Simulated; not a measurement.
**Kick test of a cell of KH**

The cell was found from a structure generator's guess, not taken from experiment.

All numbers below come from DFT PBE, scalar-relativistic, plane waves, PAW. Settings: cutoff 420 eV, Γ-centred mesh 6×6×4 on the computed 6-atom cell, Gaussian smearing of 0.02 eV; no spin polarisation.

The cell below (6 atoms, space group Pm (No. 6)) is relaxed within its symmetry.

```yaml
crystal:
  lattice:
    - [5.71426, 0.00000, 0.00000]
    - [0.00000, 4.02455, 0.00000]
    - [-2.85276, 0.00000, 6.48865]
  atoms:
    - { symbol: K, position: [0.45846, 0.50000, 0.46403] }
    - { symbol: K, position: [0.09271, 0.50000, 0.83906] }
    - { symbol: K, position: [0.74294, 0.00000, 0.12726] }
    - { symbol: H, position: [0.59247, 0.50000, 0.86990] }
    - { symbol: H, position: [0.86719, 0.00000, 0.53955] }
    - { symbol: H, position: [0.24622, 0.00000, 0.16019] }
```

For the test a repeat of it with 12 atoms (edges 4.02, 5.71, 12.98 Å) was strained at random (σ = 1.5 % a component), the atoms were moved at random (σ = 0.10 Å), and all was relaxed again on a coarse 4×2×1 mesh (in the run’s order of axes) with 0.10 eV smearing, with no symmetry imposed.

Task: Is the structure stable against such a distortion?

Result: It doesn't return. The energy falls by 53 meV/atom on that mesh, the volume changes by -6.7 %, and the end has space group Fm-3m (No. 225) at a loose tolerance. Relaxed again on an 8×8×8 mesh with 0.02 eV smearing, the new structure lies 53 meV/atom below the first (mesh in the axes of the run's cell; the cell below is made exact in the group named). Space group Fm-3m (No. 225), cubic, a = 5.700 Å. Around K lie 6 H at 2.85 Å; around H lie 6 K at 2.85 Å.

Space group Fm-3m (No. 225). a = 5.700 Å, b = 5.700 Å, c = 5.700 Å, α = 90.00°, β = 90.00°, γ = 90.00°
```
atom  site  symmetry       x       y       z
   K    4b      m-3m  0.5000  0.0000  0.0000
   H    4a      m-3m  0.0000  0.0000  0.0000
```

Wall time of the runs, where recorded: PBE single point (12 atoms), 4.6 s; PBE cell relaxation (3 runs, 2 to 12 atoms), 2.8 to 85 s each. They ran on one thread of Arm Neoverse V1. Launch command: `dft run input.yaml --threads 1 --pin off --max-ram 2560MiB --backend cpu --events-out ev --progress --plain --runs-dir out`. Each time covers all that its run computed. The hosts were shared, and the program was a development build.
